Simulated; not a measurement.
The calculation used an electronic-structure code, DFT PBE, scalar-relativistic, plane waves, PAW. Each cell gets a short relaxation within its symmetry: 420 eV, a coarse mesh through Γ, smearing of 0.2 eV, at most 16 steps to 0.08 eV/Å and 0.8 GPa. Magnetic atoms start with parallel moments. Energies are free energies per atom, good to about 0.1 eV/atom between metallic cells, end volumes are rough, and groups of ends are read at 0.1 Å.

Two trial cells of NiMoIrPdW, not yet relaxed:

A.

```yaml
crystal:
  lattice:
    - [4.44709, 0.00000, 0.00000]
    - [-2.22355, 3.85130, 0.00000]
    - [0.00000, 0.00000, 4.67895]
  atoms:
    - { symbol: Ni, position: [0.00000, 0.00000, 0.00000] }
    - { symbol: Mo, position: [0.00000, 0.00000, 0.50000] }
    - { symbol: Pd, position: [0.33333, 0.66667, 0.50000] }
    - { symbol: Ir, position: [0.66667, 0.33333, 0.50000] }
    - { symbol: W, position: [0.66667, 0.33333, 0.00000] }
```

B.

```yaml
crystal:
  lattice:
    - [2.71800, 0.00000, 0.00000]
    - [-1.35900, 2.35386, 0.00000]
    - [0.00000, 0.00000, 11.10000]
  atoms:
    - { symbol: Ni, position: [0.33333, 0.66667, 0.60000] }
    - { symbol: Mo, position: [0.00000, 0.00000, 0.40000] }
    - { symbol: Pd, position: [0.66667, 0.33333, 0.80000] }
    - { symbol: Ir, position: [0.66667, 0.33333, 0.20000] }
    - { symbol: W, position: [0.33333, 0.66667, 0.00000] }
```

Task: Does the order of the two change on relaxation?

Result: As given, B is lower by 0.77 eV/atom. Relaxed, B is lower by 0.72 eV/atom, so the order holds. A goes from P-6m2 at 16.0 Å³/atom to P-6m2 at 17.5 Å³/atom and gains 0.09 eV/atom. B goes from P3m1 at 14.2 Å³/atom to P3m1 at 14.6 Å³/atom and gains 0.05 eV/atom. The closest pair in A goes from Ir–W and Ni–Mo at 2.34 Å to Ir–W and Ni–Mo at 2.40 Å. The closest pair in B goes from Ir–W, Mo–Ir and Ni–Mo at 2.72 Å to Ni–Mo at 2.59 Å. At the end: counting all near atoms (those within 1.25 times the shortest distance at each site; a plus sign parts nearer from farther groups), A has Ni 2+3, Mo 2+6, Pd 6, Ir 2+6, W 2+3 and B has Ni 12, Mo 12, Pd 12, Ir 12, W 12.

Spin–orbit coupling, which can matter for Ir and W, is left out. The starting moments died out in these cells; another start or a finer mesh might hold them.

Of two of the runs behind this (PBE cell relaxation; inputs of 5 atoms), the shorter took 97 s of wall time and the longer 2.7 min, on one thread of Intel Xeon Platinum 8259CL (Skylake/Cascade Lake). Launch command: `dft run input.yaml --threads 1 --pin off --max-ram 2816MiB --backend cpu --events-out ev --progress --plain --runs-dir out`. The hosts were shared, so the times are rough. The program was a development build.
